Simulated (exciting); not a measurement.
# TePd (P-6m2) in exciting: effective masses with LDA

Aim: the effective masses of TePd with LDA.

Program: exciting sodium. These are calculated values, not measurements. Logs are shortened: lines on timing, memory, paths and dates and some standing lists are left out, and cuts for length are marked.

### 1 The undisturbed crystal

It takes space group P-6m2 (No. 187, hexagonal). Conventional cell: a = 4.035 Å, b = 4.035 Å, c = 3.938 Å, α = 90.00°, β = 90.00°, γ = 120.00°. Around Pd (site symmetry -6m2) lie 6 Te at 3.05 Å. Te (site symmetry -6m2) has 6 Pd at 3.05 Å as nearest neighbours.

Measurements of this composition are mostly on another form, of space group No. 194.

### 2 Effective masses, LDA (volume scaled by 1.15)

File run_exciting.py:

```python
import subprocess
import xml.etree.ElementTree as ET
from ase.io import read
from ase.units import Bohr

atoms = read("TePd.cif")
import spglib
from ase import Atoms
cell, positions, numbers = spglib.find_primitive((atoms.cell[:], atoms.get_scaled_positions(), atoms.numbers), symprec=1e-5)
atoms = Atoms(numbers, cell=cell, scaled_positions=positions, pbc=True)
rmt = {'Pd': 2.3, 'Te': 2.3}  # bohr
tasks = """
<groundstate do="fromscratch" ngridk="8 8 7" rgkmax="8" gmaxvr="14" lmaxapw="10" lmaxmat="10" lmaxvr="8" xctype="LDA_PW" stype="Fermi Dirac" swidth="0.00499791" nempty="14" ValenceRelativity="iora*" epsengy="1e-05" epspot="1e-05" maxscl="60" outputlevel="normal"/>
<properties>
  <masstensor vklem="0.3333333333 0.3333333333 0.5" ndspem="1" deltaem="0.025"/>
</properties>
"""

root = ET.Element("input")
ET.SubElement(root, "title").text = "TePd"
structure = ET.SubElement(root, "structure", speciespath="./", tshift="false")
crystal = ET.SubElement(structure, "crystal", scale="1.0")
for vector in atoms.cell / Bohr:
    ET.SubElement(crystal, "basevect").text = " ".join(f"{x:.12f}" for x in vector)
symbols = atoms.get_chemical_symbols()
for element in dict.fromkeys(symbols):
    species = ET.SubElement(structure, "species", speciesfile=element + ".xml", rmt=str(rmt[element]))
    for symbol, position in zip(symbols, atoms.get_scaled_positions(wrap=False)):
        if symbol == element:
            ET.SubElement(species, "atom", coord=" ".join(f"{x:.12f}" for x in position))
root.extend(ET.fromstring("<tasks>" + tasks + "</tasks>"))
ET.indent(root)
ET.ElementTree(root).write("input.xml")
subprocess.run(["exciting_smp"], check=True)
```

File TePd.cif:

```cif
data_TePd
_cell_length_a 4.22718883
_cell_length_b 4.22718883
_cell_length_c 4.12552686
_cell_angle_alpha 90.00000000
_cell_angle_beta 90.00000000
_cell_angle_gamma 120.00000000
_space_group_name_H-M_alt 'P-6m2'
_space_group_name_Hall 'P -6 2'
_space_group_IT_number 187
loop_
_space_group_symop_operation_xyz
'x,y,z'
'-x+y,-x,-z'
'-y,x-y,z'
'x,y,-z'
'-x+y,-x,z'
'-y,x-y,-z'
'-y,-x,-z'
'x,x-y,z'
'-x+y,y,-z'
'-y,-x,z'
'x,x-y,-z'
'-x+y,y,z'
loop_
_atom_site_label
_atom_site_type_symbol
_atom_site_symmetry_multiplicity
_atom_site_Wyckoff_symbol
_atom_site_fract_x
_atom_site_fract_y
_atom_site_fract_z
_atom_site_occupancy
Pd1 Pd 1 a 0.0000000000 0.0000000000 0.0000000000 1
Te1 Te 1 f 0.6666666667 0.3333333333 0.5000000000 1
```

Potentials or basis: all-electron LAPW+lo, shipped species files, valence relativity iora*.

Run with:

```bash
$ OMP_NUM_THREADS=1 python run_exciting.py
```

Log:

```text
================================================================================
EXCITING SODIUM started
All units are atomic (Hartree, Bohr, etc.)
================================================================================

********************************************************************************
* Ground-state run starting from atomic densities                              *
********************************************************************************

++++++++++++++++++++++++++++++++++++++++++++++++++++++++++++++++++++++++++++++++
+ Starting initialization                                                      +
++++++++++++++++++++++++++++++++++++++++++++++++++++++++++++++++++++++++++++++++

 Lattice vectors (cartesian) :
      7.9882291709      0.0000000000      0.0000000000
     -3.9941145854      6.9180093932      0.0000000000
      0.0000000000      0.0000000000      7.7961158902

 Reciprocal lattice vectors (cartesian) :
      0.7865554646      0.4541180092     -0.0000000000
      0.0000000000      0.9082360185      0.0000000000
      0.0000000000     -0.0000000000      0.8059379049

 Unit cell volume                           :     430.8339804499
 Brillouin zone volume                      :       0.5757443115

 Species :    1 (Pd)
     parameters loaded from                 :    Pd.xml
     name                                   :    palladium
     nuclear charge                         :     -46.00000000
     electronic charge                      :      46.00000000
     atomic mass                            :  193991.79260000
     muffin-tin radius                      :       2.30000000
     # of radial points in muffin-tin       :     350

     atomic positions (lattice) :
       1 :   0.00000000  0.00000000  0.00000000

 Species :    2 (Te)
     parameters loaded from                 :    Te.xml
     name                                   :    tellurium
     nuclear charge                         :     -52.00000000
     electronic charge                      :      52.00000000
     atomic mass                            :  232600.57070000
     muffin-tin radius                      :       2.30000000
     # of radial points in muffin-tin       :     400

     atomic positions (lattice) :
       1 :   0.66666667  0.33333333  0.50000000

 Total number of atoms per unit cell        :       2

 Spin treatment                             :    spin-unpolarised

 Number of Bravais lattice symmetries       :      24
 Number of crystal symmetries               :      12

 k-point grid                               :       8    8    7
 Total number of k-points                   :      60
 k-point set is reduced with crystal symmetries

 R^MT_min * |G+k|_max (rgkmax)              :       8.00000000
 Species with R^MT_min                      :       1 (Pd)
 Maximum |G+k| for APW functions            :       3.47826087
 Maximum |G| for potential and density      :      14.00000000

 G-vector grid sizes                        :      36    36    36
 Total number of G-vectors                  :   19973

 Maximum angular momentum used for
     APW functions                          :      10
     computing H and O matrix elements      :      10
     potential and density                  :       8
     inner part of muffin-tin               :       2

 Total nuclear charge                       :     -98.00000000
 Total electronic charge                    :      98.00000000
 Total core charge                          :      64.00000000
 Total valence charge                       :      34.00000000

 Number of empty states                     :      14
 Total number of valence states             :      32

 Maximum Hamiltonian size                   :     347
 Maximum number of plane-waves              :     320
 Total number of local-orbitals             :      27

 Exchange-correlation type                  :       3
     Perdew-Wang, Phys. Rev. B 45, 13244 (1992)

 Smearing scheme                            :    Fermi-Dirac
 Smearing width                             :       0.00499791

 Using multisecant Broyden potential mixing

++++++++++++++++++++++++++++++++++++++++++++++++++++++++++++++++++++++++++++++++
+ Ending initialization                                                        +
++++++++++++++++++++++++++++++++++++++++++++++++++++++++++++++++++++++++++++++++

********************************************************************************
* Groundstate module started                                                   *
********************************************************************************
 Output level for this task is set to normal

++++++++++++++++++++++++++++++++++++++++++++++++++++++++++++++++++++++++++++++++
+ Self-consistent loop started                                                 +
++++++++++++++++++++++++++++++++++++++++++++++++++++++++++++++++++++++++++++++++
 Density and potential initialised from atomic data

++++++++++++++++++++++++++++++++++++++++++++++++++++++++++++++++++++++++++++++++
+ SCF iteration number :    1                                                  +
++++++++++++++++++++++++++++++++++++++++++++++++++++++++++++++++++++++++++++++++
 Total energy                               :    -11804.68997722
 _______________________________________________________________
 Fermi energy                               :         0.17777775
 Kinetic energy                             :     12461.17910630
 Coulomb energy                             :    -23957.03101639
 Exchange energy                            :      -299.52235413
 Correlation energy                         :        -9.31571300

 DOS at Fermi energy (states/Ha/cell)       :        91.71279789

 Electron charges :
     core                                   :        64.00000000
     core leakage                           :         0.00215769
     valence                                :        34.00000000
     interstitial                           :         5.78061626
     charge in muffin-tin spheres :
                  atom     1    Pd          :        43.01779454
                  atom     2    Te          :        49.20158920
     total charge in muffin-tins            :        92.21938374
     total charge                           :        98.00000000

++++++++++++++++++++++++++++++++++++++++++++++++++++++++++++++++++++++++++++++++
+ SCF iteration number :    2                                                  +
++++++++++++++++++++++++++++++++++++++++++++++++++++++++++++++++++++++++++++++++
 Total energy                               :    -11842.63046347
 _______________________________________________________________
 Fermi energy                               :         0.12769394
 Kinetic energy                             :     12438.86351385
 Coulomb energy                             :    -23971.38974725
 Exchange energy                            :      -300.74784333
 Correlation energy                         :        -9.35638675
[... 382 lines left out ...]
++++++++++++++++++++++++++++++++++++++++++++++++++++++++++++++++++++++++++++++++
+ SCF iteration number :   16                                                  +
++++++++++++++++++++++++++++++++++++++++++++++++++++++++++++++++++++++++++++++++
 Total energy                               :    -11833.56611225
 _______________________________________________________________
 Fermi energy                               :         0.11825385
 Kinetic energy                             :     12443.17722360
 Coulomb energy                             :    -23967.02826912
 Exchange energy                            :      -300.37050106
 Correlation energy                         :        -9.34456567

 DOS at Fermi energy (states/Ha/cell)       :        51.35526624

 Electron charges :
     core                                   :        64.00000000
     core leakage                           :         0.00212335
     valence                                :        34.00000000
     interstitial                           :         5.05596013
     charge in muffin-tin spheres :
                  atom     1    Pd          :        44.09576412
                  atom     2    Te          :        48.84827575
     total charge in muffin-tins            :        92.94403987
     total charge                           :        98.00000000

 RMS change in effective potential (target) :  0.708560E-09  ( 0.100000E-04)
 Absolute change in total energy   (target) :  0.798431E-06  ( 0.100000E-04)
 Charge distance                   (target) :  0.581654E-09  ( 0.100000E-04)

++++++++++++++++++++++++++++++++++++++++++++++++++++++++++++++++++++++++++++++++
| Convergency criteria checked for the last 2 iterations                       +
| Convergence targets achieved. Performing final SCF iteration                 +
++++++++++++++++++++++++++++++++++++++++++++++++++++++++++++++++++++++++++++++++
 Total energy                               :    -11833.56611236
 _______________________________________________________________
 Fermi energy                               :         0.11825385
 Kinetic energy                             :     12443.17722354
 Coulomb energy                             :    -23967.02826916
 Exchange energy                            :      -300.37050106
 Correlation energy                         :        -9.34456567

 DOS at Fermi energy (states/Ha/cell)       :        51.35526622

 Electron charges :
     core                                   :        64.00000000
     core leakage                           :         0.00212335
     valence                                :        34.00000000
     interstitial                           :         5.05596012
     charge in muffin-tin spheres :
                  atom     1    Pd          :        44.09576412
                  atom     2    Te          :        48.84827575
     total charge in muffin-tins            :        92.94403988
     total charge                           :        98.00000000

++++++++++++++++++++++++++++++++++++++++++++++++++++++++++++++++++++++++++++++++
+ Self-consistent loop stopped                                                 +
++++++++++++++++++++++++++++++++++++++++++++++++++++++++++++++++++++++++++++++++
 STATE.OUT is written

********************************************************************************
* Groundstate module stopped                                                   *
********************************************************************************

================================================================================
| EXCITING SODIUM stopped                                                      =
================================================================================
```

It took 93 s on 1 thread of Intel Xeon 6975P-C (Granite Rapids), shared host; peak memory 0.16 GiB.

What came out:

* Band gap on the k mesh: none (metal or under the smearing width)
* All electrons inside the program's atomic spheres: Pd 44.10; Te 48.85 (radii Pd 2.3, Te 2.3 bohr)
* Density of states at the Fermi level: 1.89 states/eV per cell

Effective masses (electron masses; levels in eV from the Fermi level):
```
band  level       masses, principal
  11  -3.26     1.947, 1.959, 2.316
  12  -3.17   -2.805, -2.656, 0.933
  13  -2.28  -2.138, -2.138, -0.375
  15  -1.25     0.935, 0.944, 5.858
  16  -1.20     1.592, 4.403, 6.121
  17  -0.39   -0.602, -0.580, 1.390
  18   0.42    -0.299, 1.278, 1.289
  19   1.41     0.267, 2.692, 2.701
  20   3.04     0.215, 0.217, 0.217
```

Caveat: the masses are finite differences along the axes, which mix bands that are degenerate at the k point. Spin-orbit coupling is left out, which matters for the levels of Te.
